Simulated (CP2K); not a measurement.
The system is CrN.

```
Cr N
1.0
     2.50869    0.00000    0.00000
     0.00000    2.50869    0.00000
     0.00000    0.00000    2.50869
Cr N
1 1
Cartesian
  1.2543 1.2543 1.2543
  0.0000 0.0000 0.0000
```

The cell was built by a generator and needn't be a form met in nature.

Base run:

```yaml
Program: CP2K 2026.2
Functional: revPBE
Potentials_or_basis: GTH_POTENTIALS Cr GTH-PBE-q14; POTENTIAL_UZH N GTH-PBE-q5; TZVP-MOLOPT-SR-GTH, TZVP-MOLOPT-PBE-GTH basis
Density_cutoff: 9184 eV
k_mesh: 11 × 11 × 11
Occupations: fermi-dirac, width 0.05 eV
Spin: collinear spin, ferromagnetic start
Starting_moments: "[3.0, 0.0] μB"
```

Its results: band gap on the k mesh none (metal or under the smearing width); pressure 5.8 GPa; net moment 0.97 μB per cell; site moments Cr +1.24; N -0.28 μB.

Task: The run is repeated on the same cell with these changes: functional from revPBE to PBEsol. What comes out?

Result: Band gap on the k mesh none (metal or under the smearing width); pressure -9.9 GPa; net moment 0.93 μB per cell; site moments Cr +1.15; N -0.22 μB.

PBEsol binds more tightly than revPBE, so the same cell stands under less pressure.

Caveats: the potentials were made for another functional, which shifts forces and pressure; the basis of atomic orbitals isn't converged, which shifts pressures, moduli and gaps; a cell with one magnetic atom can't hold antiferromagnetic order, which such compounds often take.

Not every run made on this cell is shown here.

Run times: of two timed runs behind this (inputs of 2 atoms), the shorter needed 2.8 min of wall time and the longer 3.5 min, on one thread of Arm Neoverse V1. Launch command: `OMP_NUM_THREADS=1 cp2k.psmp -i crn_charges.inp -o crn_charges.out`. The hosts were shared with other jobs, which can slow a run.
